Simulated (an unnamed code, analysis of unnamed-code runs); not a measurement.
# Li3As(001): segregation of Se_As, part 2 of 3

How does the energy of Se_As change with depth under the (001) face of Li3As? Model: a cell of 64 host atoms with 1 As taken out and 1 Se put in, a symmetric slab with vacuum.

unnamed code; plane-wave PAW DFT, PBEsol and LDA; a slab with vacuum, neutral defects.

So far. Step 2 (The clean slab): On a dense mesh the slab's energy differs by 5 meV an atom, so the sampling is kept; the layers are compared at one sampling, where most of this error should cancel, which was not tested. Step 3 (Does the supercell reconstruct?): Atoms end at most 0.03 Å from the small cell's positions, so the small cell's structure is at least a local minimum.

**4. The defect, layer by layer**

Level of this step: plane-wave PAW DFT, PBEsol, periodic cell with vacuum; relaxation of a neutral defect in a slab (unnamed code).

Each layer's defect is relaxed from random displacements. Layer 1 is shown in full.

File layer1_M1.relax/input.yaml:

```yaml
crystal:
  lattice:
    - [8.682942, 0.0, 0.0]
    - [-4.341472, 7.51965, 0.0]
    - [0.0, 0.0, 27.0]
  atoms:
    - { symbol: Li, position: [-0.0002406, 0.00081966, 0.28824173] }
    - { symbol: Li, position: [-3.358e-05, 0.00110762, 0.42796497] }
    - { symbol: Li, position: [0.33402705, 0.1676524, 0.38065775] }
    - { symbol: Li, position: [0.16571299, 0.3345456, 0.24221838] }
    - { symbol: Li, position: [0.16716442, 0.3336711, 0.33396717] }
    - { symbol: Li, position: [0.3331355, 0.16766878, 0.47559803] }
    - { symbol: Li, position: [-0.00067618, 0.00034574, 0.57200564] }
    - { symbol: Li, position: [-0.00067282, -0.0001006, 0.71142191] }
    - { symbol: Li, position: [0.33259519, 0.16588407, 0.66598303] }
    - { symbol: Li, position: [0.16525973, 0.33331267, 0.52434457] }
    - { symbol: Li, position: [0.16713261, 0.33420554, 0.61930009] }
    - { symbol: Li, position: [0.33254977, 0.16679116, 0.75765559] }
    - { symbol: As, position: [0.33314837, 0.16771448, 0.28346314] }
    - { symbol: As, position: [0.16652893, 0.33439705, 0.42870628] }
    - { symbol: As, position: [0.33271039, 0.16706854, 0.57121062] }
    - { symbol: Se, position: [0.16607457, 0.33323737, 0.71644784] }
    - { symbol: Li, position: [-0.00024877, 0.50067948, 0.28901957] }
    - { symbol: Li, position: [-0.00017481, 0.5010334, 0.4284862] }
    - { symbol: Li, position: [0.33274692, 0.66778475, 0.38054048] }
    - { symbol: Li, position: [0.1665634, 0.83363596, 0.24214576] }
    - { symbol: Li, position: [0.16705615, 0.83520108, 0.33378782] }
    - { symbol: Li, position: [0.33318134, 0.66735544, 0.47554297] }
    - { symbol: Li, position: [-0.0006467, 0.50044869, 0.5718892] }
    - { symbol: Li, position: [-0.0006375, 0.49993475, 0.71137484] }
    - { symbol: Li, position: [0.33274778, 0.66736159, 0.66598564] }
    - { symbol: Li, position: [0.16539523, 0.83400445, 0.52423574] }
    - { symbol: Li, position: [0.16690848, 0.83400664, 0.61917165] }
    - { symbol: Li, position: [0.33298377, 0.66584777, 0.75765595] }
    - { symbol: As, position: [0.33301474, 0.66754193, 0.28340427] }
    - { symbol: As, position: [0.16657651, 0.83434726, 0.42855888] }
    - { symbol: As, position: [0.33264363, 0.66720639, 0.57121614] }
    - { symbol: As, position: [0.1660215, 0.83323814, 0.71635588] }
    - { symbol: Li, position: [0.49974357, 0.00092711, 0.28849216] }
    - { symbol: Li, position: [0.49990507, 0.00087066, 0.42840927] }
    - { symbol: Li, position: [0.83279305, 0.1678915, 0.38049924] }
    - { symbol: Li, position: [0.6672216, 0.33422307, 0.24219941] }
    - { symbol: Li, position: [0.66597959, 0.33441051, 0.33388181] }
    - { symbol: Li, position: [0.83331296, 0.16702844, 0.47542381] }
    - { symbol: Li, position: [0.49949095, 0.0005516, 0.57120714] }
    - { symbol: Li, position: [0.49945492, -8.448e-05, 0.71159471] }
    - { symbol: Li, position: [0.83242685, 0.16678216, 0.66585591] }
    - { symbol: Li, position: [0.66740519, 0.33447594, 0.52434858] }
    - { symbol: Li, position: [0.66529418, 0.33332106, 0.61922968] }
    - { symbol: Li, position: [0.83317035, 0.16686872, 0.75762095] }
    - { symbol: As, position: [0.83297647, 0.16734688, 0.28339447] }
    - { symbol: As, position: [0.66652916, 0.33430709, 0.42867251] }
    - { symbol: As, position: [0.83279198, 0.1670642, 0.57108957] }
    - { symbol: As, position: [0.66608243, 0.3332973, 0.71638772] }
    - { symbol: Li, position: [0.49988218, 0.50103846, 0.28811015] }
    - { symbol: Li, position: [0.49986542, 0.50105262, 0.42804397] }
    - { symbol: Li, position: [0.83341212, 0.66735027, 0.38050332] }
    - { symbol: Li, position: [0.66608756, 0.83402372, 0.24222112] }
    - { symbol: Li, position: [0.66632406, 0.83390044, 0.33392357] }
    - { symbol: Li, position: [0.83283198, 0.66816587, 0.47539859] }
    - { symbol: Li, position: [0.49921701, 0.50042613, 0.5711256] }
    - { symbol: Li, position: [0.49940644, 0.49979557, 0.71100369] }
    - { symbol: Li, position: [0.83339182, 0.66722199, 0.66577759] }
    - { symbol: Li, position: [0.66681097, 0.8343362, 0.52428318] }
    - { symbol: Li, position: [0.6648825, 0.83311898, 0.61922046] }
    - { symbol: Li, position: [0.83226561, 0.66672423, 0.75750873] }
    - { symbol: As, position: [0.83321077, 0.66752236, 0.28337217] }
    - { symbol: As, position: [0.66652049, 0.83425072, 0.42863453] }
    - { symbol: As, position: [0.83257878, 0.66708207, 0.57105077] }
    - { symbol: As, position: [0.66605221, 0.83324457, 0.71636363] }
basis:
  ecutwfc: 420
  xc_grid: 2
hamiltonian:
  xc: pbesol
kpoints:
  mp_grid: { grid: [2, 2, 1] }
magnetization:
  spin_polarized: true
  initial_magnetization: 1
  spin_locking: { lock_magnetization: hard }
scf:
  occupations: { method: fermi_dirac, width: 0.01 }
  max_iter: 80
output:
  forces: true
relax:
  f_tol: 0.03
  max_steps: 90
  random_displacement: { amplitude: 0.05, seed: 6739 }
```

Launch:

```sh
> dft run input.yaml --threads 8 --pin off --max-ram 18841MiB --backend cpu --events-out ev --progress --plain --runs-dir out
```

Numbers of over 12 decimals in the logs are rounded to 6 here.

What it wrote:

```text
[...]
Crystal: 64 atoms, lattice volume = 1762.902 Å³
Basis set: ecut = 420 eV, 34501 PW (Γ), exchange–correlation on 120×120×384 points (8 copies of the dense FFT grid, shifted against one another)
Bands: 257, of which v1, the nominal top of the filled ones, is band 193 counted from 1 (192 counted from 0)
Symmetry: 1 space group operations
k-points: 4
[...]
Starting moments: Σ|m| = 1 μB on 64 of 64 sites
[...]
SCF iter   1: F=—  HF=-87417.715611 eV  |F-HF|=—  |Δ(HF+E_count)|=         —  Δρ=1.09e-2 (↑1.09e-2 ↓1.05e-2)  dr2=4.15e1  dr2_m=2.79e-2  M=1.000 μB ∫|m|=1.001 μB  β_m=0.30  ethr=3.10e-3  ⟨swp⟩=8.0  Hψ=9435  notcnv=0  defer=334
[...]
spin=Collinear: LDOS preconditioning applied to the charge; magnetization (m = ρ↑ − ρ↓) channel mixes plain (no charge-response kernel on spin).
SCF iter   2: F=—  HF=-87408.802998 eV  |F-HF|=—  |Δ(HF+E_count)|=    8.91e0  Δρ=7.14e-3 (↑7.14e-3 ↓6.96e-3)  dr2=1.54e1  dr2_m=1.40e-2  M=1.000 μB ∫|m|=1.007 μB  β_m=0.50  ethr=3.10e-3  ⟨swp⟩=2.0  Hψ=2729  notcnv=0  defer=444
[...]
SCF iter  13: F=-87404.608154 eV  HF=-87404.608162 eV  |F-HF|=7.74e-6  |Δ(HF+E_count)|=   5.14e-6  Δρ=6.00e-6 (↑4.91e-6 ↓6.00e-6)  dr2=1.25e-5  dr2_m=4.79e-8  M=1.000 μB ∫|m|=1.111 μB  ethr=5.84e-9  ⟨swp⟩=4.1  Hψ=4543  notcnv=0
SCF 1 converged in 13 iterations: F = -87404.608154 eV  dr2 = 1.25e-5
[...]
relax step   1: F+E_penalty+E_count = -87404.60815381 eV  Δ(F+E_penalty+E_count) = +0.000e0 eV  max|allowed force component| = 3.993e-1 eV/Å  Δτ_max = 0.0000 Å  (13 SCF iters, dr2 threshold 2.25e-5 eV, accepted)
[...]
relax step   2: F+E_penalty+E_count = -87404.97965896 eV  Δ(F+E_penalty+E_count) = -3.715e-1 eV  max|allowed force component| = 1.777e-1 eV/Å  Δτ_max = 0.1949 Å  (9 SCF iters, dr2 threshold 9.96e-6 eV, accepted)
[...]
relax step   4: F+E_penalty+E_count = -87405.05607116 eV  Δ(F+E_penalty+E_count) = -1.783e-2 eV  max|allowed force component| = 2.481e-2 eV/Å  Δτ_max = 0.0893 Å  (7 SCF iters, dr2 threshold 4.63e-6 eV, accepted)
[...]
relax step   6: F+E_penalty+E_count = -87405.06031160 eV  Δ(F+E_penalty+E_count) = -4.240e-3 eV  max|allowed force component| = 3.051e-2 eV/Å  Δτ_max = 0.0310 Å  (8 SCF iters, accepted)
[...]
relax step   8: F+E_penalty+E_count = -87405.09408295 eV  Δ(F+E_penalty+E_count) = -2.178e-2 eV  max|allowed force component| = 1.103e-1 eV/Å  Δτ_max = 0.1955 Å  (14 SCF iters, dr2 threshold 4.22e-6 eV, accepted)
[...]
relax step  10: F+E_penalty+E_count = -87405.13127543 eV  Δ(F+E_penalty+E_count) = -2.558e-2 eV  max|allowed force component| = 3.768e-2 eV/Å  Δτ_max = 0.0757 Å  (6 SCF iters, dr2 threshold 1.73e-5 eV, accepted)
[...]
relax step  12: F+E_penalty+E_count = -87405.13743016 eV  Δ(F+E_penalty+E_count) = -4.671e-3 eV  max|allowed force component| = 2.660e-2 eV/Å  Δτ_max = 0.0665 Å  (8 SCF iters, accepted)
SCF converged after 8 iterations
Stability checked in part: among states of this total moment the steps that led to this state did not find it unstable. No probe was made; neither looks for a lower state of another moment (fixed_total_moment; see scf.lower_state_search)
Magnetization: 1.0000 μB (193.0000 up, 192.0000 down)
Absolute magnetization: 1.1451 μB (∫|ρ↑−ρ↓|, with the PAW one-centre terms)
[...]
Per-site moments (μB) at R_I (Å): [(0.000455554, 1.035242), (0.00159546, 1.033353), (0.00163718, 1.059279), [... 61 left out ...]
Free energy (F): -87405.137430 eV
[...]
Internal energy: -87405.137424 eV  (E = F + TS)
E sigma→0 (E₀):  -87405.137427 eV
Entropy (-TS):   -0.000006 eV (-0.000 meV/atom)
Fermi energy:    2.419186 (↑ 2.434835, ↓ 1.952905) eV
[...]
--- Forces (eV/Å), atoms counted from 1 ---
  atom   1  Li     0.00054029     0.00032402    -0.00165185
  atom   2  Li    -0.00148871    -0.00169799    -0.00068246
  [... 5 atoms left out ...]
  atom   8  Li    -0.00049958     0.00774371     0.00314493
  atom   9  Li    -0.00421274     0.00274256    -0.01019222
  [... 1 atom left out ...]
  atom  11  Li     0.00298005    -0.00280890     0.00312949
  atom  12  Li    -0.01858681     0.01203108    -0.00569129
  [... 3 atoms left out ...]
  atom  16  Se     0.01008957     0.00162367     0.01666576
  [... 7 atoms left out ...]
  atom  24  Li     0.00484168    -0.00184942     0.00286087
  [... 3 atoms left out ...]
  atom  28  Li     0.00083397    -0.02251436    -0.00205619
  [... 12 atoms left out ...]
  atom  41  Li     0.00418353     0.00130363    -0.01072672
  [... 2 atoms left out ...]
  atom  44  Li     0.01410886     0.00834243     0.00106343
  [... 11 atoms left out ...]
  atom  56  Li    -0.00675813    -0.00331932     0.00276766
  [... 8 atoms left out ...]
  max |Σ_I F_I| component: 1.34e-4 eV/Å
--- Relaxed structure (12 steps of the walk, 12 accepted, 0 SCFs on fresh bases) ---
  F+E_penalty+E_count = -87405.13743016 eV   max|allowed force component| = 2.660e-2 eV/Å
  atoms:
    - { symbol: Li, position: [-0.000147, 0.001383, 0.288838] }
    - { symbol: Li, position: [-7.3685196623774e-5, 0.001463, 0.427847] }
    [... 5 atoms left out ...]
    - { symbol: Li, position: [0.002550, 0.006635, 0.703375] }
    - { symbol: Li, position: [0.372576, 0.128735, 0.662566] }
    [... 1 atom left out ...]
    - { symbol: Li, position: [0.166376, 0.334925, 0.623122] }
    - { symbol: Li, position: [0.329389, 0.171516, 0.756604] }
    [... 3 atoms left out ...]
    - { symbol: Se, position: [0.166325, 0.334704, 0.727154] }
    [... 7 atoms left out ...]
    - { symbol: Li, position: [0.002480, 0.498736, 0.703522] }
    [... 3 atoms left out ...]
    - { symbol: Li, position: [0.329562, 0.660899, 0.756560] }
    [... 12 atoms left out ...]
    - { symbol: Li, position: [0.754603, 0.128777, 0.662568] }
    [... 2 atoms left out ...]
    - { symbol: Li, position: [0.840671, 0.171674, 0.756491] }
    [... 11 atoms left out ...]
    - { symbol: Li, position: [0.494561, 0.498691, 0.703499] }
    [... 8 atoms left out ...]
```

Run time: 6.1 min. Hardware: 8 threads of Intel Xeon Platinum 8259CL at 2.50GHz (Skylake/Cascade Lake), shared host; peak memory 13 GiB.

The steps of the relaxation:

| step | energy less that of the first step (eV) | largest force component (eV/Å) |
| --- | --- | --- |
| 1 | 0.0000 | 0.3993 |
| 2 | -0.3715 | 0.1777 |
| 3 | -0.4301 | 0.1529 |
| 4 | -0.4479 | 0.0248 |
| 5 | -0.4479 | 0.0248 |
| 6 | -0.4522 | 0.0305 |
| 7 | -0.4641 | 0.0649 |
| 8 | -0.4859 | 0.1103 |
| 9 | -0.4975 | 0.1316 |
| 10 | -0.5231 | 0.0377 |
| 11 | -0.5246 | 0.0906 |
| 12 | -0.5293 | 0.0266 |

The atoms that moved most (Å, from the sites as typed, ahead of the random displacement, the mean shift of all atoms taken out):

```
atom      dx      dy      dz  length
Li25   0.002   0.590  -0.096   0.597
Li41  -0.509  -0.291  -0.093   0.594
 Li9   0.510  -0.285  -0.096   0.592
Li40  -0.001   0.006   0.439   0.440
Se16  -0.003   0.005   0.285   0.285
 Li8   0.000   0.045  -0.221   0.226
Li24   0.034  -0.015  -0.216   0.219
Li56  -0.036  -0.014  -0.206   0.210
```

Neighbours of Se16 at the end:

```csv
atom,distance (Å)
Li24,2.547
Li8,2.549
Li56,2.550
Li44,2.574
Li28,2.578
Li12,2.579
Li11,2.809
Li41,3.553
Li25,3.554
Li9,3.557
```

All relaxations:

| layer | depth (Å) | moment (μB) | outcome | structures computed | largest displacement from the input (Å) | time |
| --- | --- | --- | --- | --- | --- | --- |
| 1 | 1.11 | 1 | converged | 12 | 0.60 | 6.1 min |
| 2 | 5.03 | 1 | converged | 9 | 0.37 | 5.1 min |

The relaxation ends 8.3 meV an atom lower than the displaced start, with a largest force component of 0.027 eV/Å.

(Part 2 of 3 ends here.)

[Logs are printed without paths, hosts, clocks, repeated set-up lines and the standing remarks that a program may print on its own settings, such as how far it seeks lower states.]

[Hosts, paths, dates, database ids (printed as entryN), source tags and the programs' standing remarks are cut or masked in the printed files.]

[Maps of the electrostatic potential energy from the unnamed code leave out the sawtooth potential of an applied field or a dipole correction, so their vacuum need not be flat.]
